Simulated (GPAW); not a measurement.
# CuO (F-43m) in GPAW: convergence with k mesh

Aim: find how far k mesh must go before the results for CuO settle, at r2SCAN. This setting moves, with any that are tied to it; all else stays.

Everything below comes from runs of GPAW 26.7.0. Logs are shortened: lines on timing, memory, paths and dates and some standing lists are left out, and cuts for length are marked. The log counts tension as positive stress, the text compression.

## (1) The crystal as given

Symmetry: F-43m, No. 216, cubic system. The conventional cell has a = 4.655 Å, b = 4.655 Å, c = 4.655 Å, α = 90.00°, β = 90.00°, γ = 90.00°. Around Cu (site symmetry -43m) lie 4 O at 2.02 Å. Around O (site symmetry -43m) lie 4 Cu at 2.02 Å.

Measurements of this composition are mostly on another form, of space group No. 15.

## (2) With k mesh 2 × 2 × 2

Contents of run.py:

```python
from ase.dft.bandgap import bandgap
from ase.io import read, write
from ase.units import GPa
from gpaw import GPAW, PW

atoms = read('POSCAR')

calc = GPAW(mode=PW(800),
            xc='MGGA_X_R2SCAN+MGGA_C_R2SCAN',
            kpts={'size': (2, 2, 2), 'gamma': True},
            occupations={'name': 'fermi-dirac', 'width': 0.05},
            nbands=19,
            convergence={'density': 1e-05, 'energy': 1e-05},
            maxiter=100,
            txt='gpaw.txt')
atoms.calc = calc
energy = atoms.get_potential_energy()
forces = atoms.get_forces()
stress = atoms.get_stress()
calc.write('gs.gpw')
write('result.traj', atoms)
print(f'Energy: {energy:.6f} eV')
print('Forces (eV/A):')
print(forces.round(4))
print('Stress (GPa):', (stress / GPa).round(3))
print('Fermi level:', round(calc.get_fermi_level(), 4), 'eV')
print(f'Gap: {bandgap(calc)[0]:.4f} eV, direct: {bandgap(calc, direct=True)[0]:.4f} eV')
```

Contents of POSCAR:

```
CuO
1.0
    0.0000000000      2.3272527300      2.3272527300
    2.3272527300      0.0000000000      2.3272527300
    2.3272527300      2.3272527300      0.0000000000
Cu O
1 1
Direct
    0.0000000000      0.0000000000      0.0000000000
    0.2500000000      0.2500000000      0.2500000000
```

Potentials or basis: GPAW PAW data sets (gpaw-data 1.2.1), pw.

The run is started by

```sh
$ OMP_NUM_THREADS=1 python run.py
```

gpaw.txt:

```text
__  _  _
 | _ |_)|_||  |
 |__||  | ||/\| - 26.7.0

Input parameters:
  mode=PW(ecut=800.0),
  convergence={'density': 1e-05, 'energy': 1e-05},
  kpts=MonkhorstPack(size=(2, 2, 2), gamma=True),
  maxiter=100,
  nbands=19,
  occupations=Occupations(name='fermi-dirac', width=0.05),
  xc=XC(name='MGGA_X_R2SCAN+MGGA_C_R2SCAN')

Diagonalizing LCAO Hamiltonian
Converting LCAO to pw mode

           O

       Cu

Atoms  # Å, Bohr magnetons
|   | symbol |        x |        y |        z |    initial magnetic moments |
|---|--------|----------|----------|----------|-----------------------------|
| 0 |     Cu | 0.000000 | 0.000000 | 0.000000 | ( 0.0000,  0.0000,  0.0000) |
| 1 |      O | 1.163626 | 1.163626 | 1.163626 | ( 0.0000,  0.0000,  0.0000) |

Unit cell  # Å
| periodic |        x |        y |        z |  lengths |    angles |
|----------|----------|----------|----------|----------|-----------|
|      yes | 0.000000 | 2.327253 | 2.327253 | 3.291232 | 60.000000 |
|      yes | 2.327253 | 0.000000 | 2.327253 | 3.291232 | 60.000000 |
|      yes | 2.327253 | 2.327253 | 0.000000 | 3.291232 | 60.000000 |

Number of symmetries: 24
Symmetry operations  # r_c * U_cc + t_c -> r_c
|    | kind |            matrix            |
|----|------|------------------------------|
|  0 |  E   |  1, 0, 0,  0, 1, 0,  0, 0, 1 |
|  1 |  σ   |  1, 0, 0,  0, 0, 1,  0, 1, 0 |
|  2 |  σ   |  1, 0,-1,  0, 1,-1,  0, 0,-1 |
|  3 |  C3  |  1, 0,-1,  0, 0,-1,  0, 1,-1 |
|  4 |  C3  |  1,-1, 0,  0,-1, 1,  0,-1, 0 |
|  5 |  σ   |  1,-1, 0,  0,-1, 0,  0,-1, 1 |
|  6 |  σ   |  0, 1, 0,  1, 0, 0,  0, 0, 1 |
|  7 |  C3  |  0, 1, 0,  0, 0, 1,  1, 0, 0 |
|  8 |  C2  |  0, 1,-1,  1, 0,-1,  0, 0,-1 |
|  9 |  S4  |  0, 1,-1,  0, 0,-1,  1, 0,-1 |
| 10 |  C3  |  0, 0, 1,  1, 0, 0,  0, 1, 0 |
| 11 |  σ   |  0, 0, 1,  0, 1, 0,  1, 0, 0 |
| 12 |  S4  |  0, 0,-1,  1, 0,-1,  0, 1,-1 |
| 13 |  C3  |  0, 0,-1,  0, 1,-1,  1, 0,-1 |
| 14 |  S4  |  0,-1, 1,  1,-1, 0,  0,-1, 0 |
| 15 |  C2  |  0,-1, 1,  0,-1, 0,  1,-1, 0 |
| 16 |  C3  |  0,-1, 0,  1,-1, 0,  0,-1, 1 |
| 17 |  S4  |  0,-1, 0,  0,-1, 1,  1,-1, 0 |
| 18 |  S4  | -1, 1, 0, -1, 0, 1, -1, 0, 0 |
| 19 |  C3  | -1, 1, 0, -1, 0, 0, -1, 0, 1 |
| 20 |  C3  | -1, 0, 1, -1, 1, 0, -1, 0, 0 |
| 21 |  S4  | -1, 0, 1, -1, 0, 0, -1, 1, 0 |
| 22 |  σ   | -1, 0, 0, -1, 1, 0, -1, 0, 1 |
| 23 |  C2  | -1, 0, 0, -1, 0, 1, -1, 1, 0 |

BZ-sampling:
  Number of BZ points: 8
  Number of IBZ points: 3

  Monkhorst-Pack size: [2, 2, 2]
  Monkhorst-Pack shift: [0.25, 0.25, 0.25]

K-points  # in reciprocal-cell coordinates
|   |                                coordinates |     weight |
|---|--------------------------------------------|------------|
| 0 | (  0.00000000,   0.00000000,   0.00000000) | 0.12500000 |
| 1 | (  0.50000000,   0.50000000,   0.00000000) | 0.37500000 |
| 2 | (  0.50000000,   0.50000000,   0.50000000) | 0.50000000 |

Plane wave coefficients: 1308
Cutoff: 800.0 eV

Spin-components: 1 (collinear spins)
Bands:           19
Projectors:      11
Spin-degeneracy: 2
Datatype:        complex128

Parallelization:
  kpt:    1
  domain: 1
  band:   1

Density:
  Valence electrons: 17.0
  Components: 1
  Grid points: [24 24 24]
  Charge: 0.0  # |e|

Potential:
  Grid points: [24 24 24]

species:
  Cu:
    name:    Copper
    Z:       29.0
    valence: 11
    core:    18
    charge:  0.0  # [|e|]
    compensation charges:
      type: gauss
      rc: 0.33  # [Å]
      lmax: 2
    cutoffs:
      filter: 2.06  # [Å]
      core: 2.43  # [Å]
    projectors
    | kind |    occ | energy [eV] | rcut [Å] |
    |------|--------|-------------|----------|
    |   4s |  1.000 |      -4.609 |    1.164 |
    |   4p |  0.000 |      -0.698 |    1.164 |
    |   3d | 10.000 |      -5.039 |    1.058 |
    |    s |        |      22.603 |    1.164 |
    |    p |        |      26.513 |    1.164 |
    |    d |        |      22.172 |    1.058 |

    Using partial waves for Cu as LCAO basis

  O:
    name:    Oxygen
    Z:       8.0
    valence: 6
    core:    2
    charge:  0.0  # [|e|]
    compensation charges:
      type: gauss
      rc: 0.21  # [Å]
      lmax: 2
    cutoffs:
      filter: 1.17  # [Å]
      core: 0.83  # [Å]
    projectors
    | kind |    occ | energy [eV] | rcut [Å] |
    |------|--------|-------------|----------|
    |   2s |  2.000 |     -23.961 |    0.688 |
    |   2p |  4.000 |      -9.029 |    0.598 |
    |    s |        |       3.251 |    0.688 |
    |    p |        |      18.182 |    0.598 |
    |    d |        |       0.000 |    0.619 |

    Using partial waves for O as LCAO basis

Reference energy: -47062.304142  # eV

eigensolver:
  PPCG
  Converge bands: occupied
  niter=2

density mixing:
  MSR1-Mixer
  Pratt-step length: 0.05
  Maximum mixing coefficient: 0.75
  Old densities: 10
  SVD Regularization: 0.005
  Good broyden scale: 1.0
  Trust region scale: 1.0
  Backstep threshold: 4.0
  History deletion threshold: 6.0
  Fourier metric: weight=20.0, sigma=0.015

occupation numbers:
  Fermi-Dirac:
    width: 0.0500  # eV

poisson solver:
  ecut: 6400.0  # eV

xc functional:
  name: MGGA_X_R2SCAN+MGGA_C_R2SCAN with 2 nearest neighbor stencil

convergence criteria:
- Maximum integral of absolute [dens]ity change: 1e-05 electrons / valence electron
- Maximum [total energy] change in last 3 cyles: 1e-05 eV / valence electron
- Maximum integral of absolute [eigenst]ate change: 4e-08 eV^2 / valence electron
maximum number of iterations: 100

SCF iterations
|iter     | |      energy | eigst |  dens |
|---------|-|-------------|-------|-------|
|iter:   1| |  -22.803283 | +0.15 |       |
|iter:   2| |  -18.027601 | -1.05 | -0.87 |
|iter:   3| |  -16.706066 | -1.57 | -0.95 |
|iter:   4| |  -16.625336 | -2.03 | -1.28 |
|iter:   5| |  -16.646920 | -3.09 | -1.55 |
|iter:   6| |  -16.654414 | -2.76 | -1.68 |
|iter:   7| |  -16.655629 | -3.71 | -2.43 |
|iter:   8| |  -16.655755 | -4.87 | -3.06 |
|iter:   9| |  -16.655758c| -6.40 | -3.73 |
|iter:  10| |  -16.655758c| -8.23c| -4.42 |
|iter:  11| |  -16.655758c| -7.75c| -4.96 |
|iter:  12| |  -16.655758c| -8.37c| -5.44c|

Converged in 12 steps
Energy contributions relative to reference atoms: (reference = -47062.304142)

Energy contributions:
  Kinetic:           3.311067
  Coulomb:          -5.610254
  Zero:              0.241390
  External:          0.000000
  Xc:              -14.579123
  Entropy:          -0.037678
  Spinorbit:         0.000000
  ----------------------------
  Free energy:     -16.674597
  Extrapolated:    -16.655758

dipole moment: (-10.938622, -10.938622, -10.938622)  # |e|*Ang

Fermi level: 3.706
Eigenvalues  # (at kpt = [0.000, 0.000, 0.000])
| band index |      eig [eV] | occ [0-2] |
|------------|---------------|-----------|
|          0 |       -15.686 |     2.000 |
|          1 |        -0.900 |     2.000 |
|          2 |        -0.900 |     2.000 |
|          3 |        -0.900 |     2.000 |
|          4 |         1.647 |     2.000 |
|          5 |         1.647 |     2.000 |
|          6 |         4.374 |     0.000 |
|          7 |         4.374 |     0.000 |
|          8 |         4.374 |     0.000 |
|          9 |         4.746 |     0.000 |
|         10 |        18.099 |     0.000 |
|         11 |        18.099 |     0.000 |
|         12 |        18.099 |     0.000 |
|         13 |        24.169 |     0.000 |
|        ... |               |           |
|         18 |        26.611 |     0.000 |

No gap
No difference between direct/indirect transitions

Forces  # eV/Ang
|       x |       y |        z |
|---------|---------|----------|
| 0.00000 | 0.00000 | -0.00000 |  # Cu   0
| 0.00000 | 0.00000 | -0.00000 |  # O    1

Stress tensor  # eV/Ang^3
|         x |         y |         z |
|-----------|-----------|-----------|
|  0.084895 |  0.000000 | -0.000000 |
|  0.000000 |  0.084895 | -0.000000 |
| -0.000000 | -0.000000 |  0.084895 |

# Writing to gs.gpw (mode='')
```

Wall time 11 s (1 thread of Arm Neoverse V1, shared host); peak memory 0.23 GiB.

What came out:

| Item | Value |
| --- | --- |
| Free energy | -16.6746 eV |
| Pressure | -13.6 GPa |
| Band gap on the k mesh | none (metal or under the smearing width) |

## (3) With k mesh 3 × 3 × 3

run.py, as its differences from that of step 2:

```diff
@@ -9,3 +9,3 @@
             xc='MGGA_X_R2SCAN+MGGA_C_R2SCAN',
-            kpts={'size': (2, 2, 2), 'gamma': True},
+            kpts={'size': (3, 3, 3), 'gamma': True},
             occupations={'name': 'fermi-dirac', 'width': 0.05},
```

POSCAR is that of step 2.

Potentials or basis: GPAW PAW data sets (gpaw-data 1.2.1), pw.

The run is started by

```sh
$ OMP_NUM_THREADS=1 python run.py
```

It took 14 s on 1 thread of Arm Neoverse V1, shared host; peak memory 0.23 GiB.

Results:

```yaml
Free_energy: -16.8941 eV
Pressure: -13.6 GPa
Band_gap_on_the_k_mesh: none (metal or under the smearing width)
```

## (4) With k mesh 4 × 4 × 4

run.py, as its differences from that of step 3:

```diff
@@ -9,3 +9,3 @@
             xc='MGGA_X_R2SCAN+MGGA_C_R2SCAN',
-            kpts={'size': (3, 3, 3), 'gamma': True},
+            kpts={'size': (4, 4, 4), 'gamma': True},
             occupations={'name': 'fermi-dirac', 'width': 0.05},
```

POSCAR is that of step 3.

The run is started by

```sh
$ OMP_NUM_THREADS=1 python run.py
```

It took 25 s on 1 thread of Arm Neoverse V1, shared host; peak memory 0.24 GiB.

Results:

```
Free energy            : -16.8996 eV
Pressure               : -13.8 GPa
Band gap on the k mesh : none (metal or under the smearing width)
```

## (5) With k mesh 5 × 5 × 5

run.py, as its differences from that of step 4:

```diff
@@ -9,3 +9,3 @@
             xc='MGGA_X_R2SCAN+MGGA_C_R2SCAN',
-            kpts={'size': (4, 4, 4), 'gamma': True},
+            kpts={'size': (5, 5, 5), 'gamma': True},
             occupations={'name': 'fermi-dirac', 'width': 0.05},
```

POSCAR is that of step 4.

The run is started by

```sh
$ OMP_NUM_THREADS=1 python run.py
```

Wall time 29 s (1 thread of Arm Neoverse V1, shared host); peak memory 0.24 GiB.

Results (log left out):

```yaml
Free_energy: -16.8828 eV
Pressure: -13.8 GPa
Band_gap_on_the_k_mesh: none (metal or under the smearing width)
```

## (6) With k mesh 6 × 6 × 6

run.py, as its differences from that of step 5:

```diff
@@ -9,3 +9,3 @@
             xc='MGGA_X_R2SCAN+MGGA_C_R2SCAN',
-            kpts={'size': (5, 5, 5), 'gamma': True},
+            kpts={'size': (6, 6, 6), 'gamma': True},
             occupations={'name': 'fermi-dirac', 'width': 0.05},
```

POSCAR is that of step 5.

Potentials or basis: GPAW PAW data sets (gpaw-data 1.2.1), pw.

The run is started by

```sh
$ OMP_NUM_THREADS=1 python run.py
```

Run time: 44 s. Hardware: 1 thread of Arm Neoverse V1, shared host; peak memory 0.24 GiB.

Results (log left out):

```yaml
Free_energy: -16.8629 eV
Pressure: -13.7 GPa
Band_gap_on_the_k_mesh: none (metal or under the smearing width)
```

## (7) With k mesh 8 × 8 × 8

run.py, as its differences from that of step 6:

```diff
@@ -9,3 +9,3 @@
             xc='MGGA_X_R2SCAN+MGGA_C_R2SCAN',
-            kpts={'size': (6, 6, 6), 'gamma': True},
+            kpts={'size': (8, 8, 8), 'gamma': True},
             occupations={'name': 'fermi-dirac', 'width': 0.05},
```

POSCAR is that of step 6.

The run is started by

```sh
$ OMP_NUM_THREADS=1 python run.py
```

It took 77 s on 1 thread of Arm Neoverse V1, shared host; peak memory 0.25 GiB.

It converged, with:

| Item | Value |
| --- | --- |
| Free energy | -16.8751 eV |
| Pressure | -13.9 GPa |
| Band gap on the k mesh | none (metal or under the smearing width) |

## (8) With k mesh 9 × 9 × 9

run.py, as its differences from that of step 7:

```diff
@@ -9,3 +9,3 @@
             xc='MGGA_X_R2SCAN+MGGA_C_R2SCAN',
-            kpts={'size': (8, 8, 8), 'gamma': True},
+            kpts={'size': (9, 9, 9), 'gamma': True},
             occupations={'name': 'fermi-dirac', 'width': 0.05},
```

POSCAR is that of step 7.

The run is started by

```sh
$ OMP_NUM_THREADS=1 python run.py
```

Run time: 91 s. Hardware: 1 thread of Arm Neoverse V1, shared host; peak memory 0.25 GiB.

It converged, with:

- Free energy: -16.8732 eV
- Pressure: -13.8 GPa
- Band gap on the k mesh: none (metal or under the smearing width)

## (9) With k mesh 11 × 11 × 11

run.py, as its differences from that of step 8:

```diff
@@ -9,3 +9,3 @@
             xc='MGGA_X_R2SCAN+MGGA_C_R2SCAN',
-            kpts={'size': (9, 9, 9), 'gamma': True},
+            kpts={'size': (11, 11, 11), 'gamma': True},
             occupations={'name': 'fermi-dirac', 'width': 0.05},
```

POSCAR is that of step 8.

Potentials or basis: GPAW PAW data sets (gpaw-data 1.2.1), pw.

The run is started by

```sh
$ OMP_NUM_THREADS=1 python run.py
```

It took 2.4 min on 1 thread of Arm Neoverse V1, shared host; peak memory 0.27 GiB.

Results (log left out):

```
Free energy            : -16.8726 eV
Pressure               : -13.8 GPa
Band gap on the k mesh : none (metal or under the smearing width)
```

## (10) With k mesh 13 × 13 × 13

run.py, as its differences from that of step 9:

```diff
@@ -9,3 +9,3 @@
             xc='MGGA_X_R2SCAN+MGGA_C_R2SCAN',
-            kpts={'size': (11, 11, 11), 'gamma': True},
+            kpts={'size': (13, 13, 13), 'gamma': True},
             occupations={'name': 'fermi-dirac', 'width': 0.05},
```

POSCAR is that of step 9.

The run is started by

```sh
$ OMP_NUM_THREADS=1 python run.py
```

Run time: 3.5 min. Hardware: 1 thread of Arm Neoverse V1, shared host; peak memory 0.28 GiB.

It converged, with:

```
Free energy            : -16.8727 eV
Pressure               : -13.8 GPa
Band gap on the k mesh : none (metal or under the smearing width)
```

## (11) Result

```csv
k mesh,"energy less the tightest run, at zero smearing (meV/atom)",pressure (GPa),SCF cycles,CPU time (s),peak memory (GiB)
2 × 2 × 2,102.95,-13.60,12,11,0.23
3 × 3 × 3,-6.68,-13.55,12,14,0.23
4 × 4 × 4,-12.40,-13.79,13,25,0.24
5 × 5 × 5,-6.66,-13.81,13,29,0.24
6 × 6 × 6,6.54,-13.70,13,44,0.24
8 × 8 × 8,-1.72,-13.85,13,77,0.25
9 × 9 × 9,-0.49,-13.78,13,91,0.25
11 × 11 × 11,0.08,-13.79,13,140,0.27
13 × 13 × 13,0.00,-13.80,13,210,0.28
```

Against the tightest run, the energy stays within 1 meV/atom from 9 × 9 × 9 on; the pressure stays within 0.1 GPa from 4 × 4 × 4 on. Meshes of other sizes hit other points, so gaps and Fermi surfaces needn't settle smoothly. The tightest run that finished is the yardstick and may itself not be fully converged.

Caveats: with this Cu data set, volumes or pressures lay over 1.5 % or 2 GPa off other programs in two to four cells of ten; the PAW data sets were made with another functional, which shifts forces and pressure a little; an odd number of electrons without spin polarisation forces a metal; a magnetic or distorted state may lie lower; the run has no spin polarisation; semilocal functionals often make such compounds metallic where correlation or magnetic order opens a gap, which also shifts bond lengths.
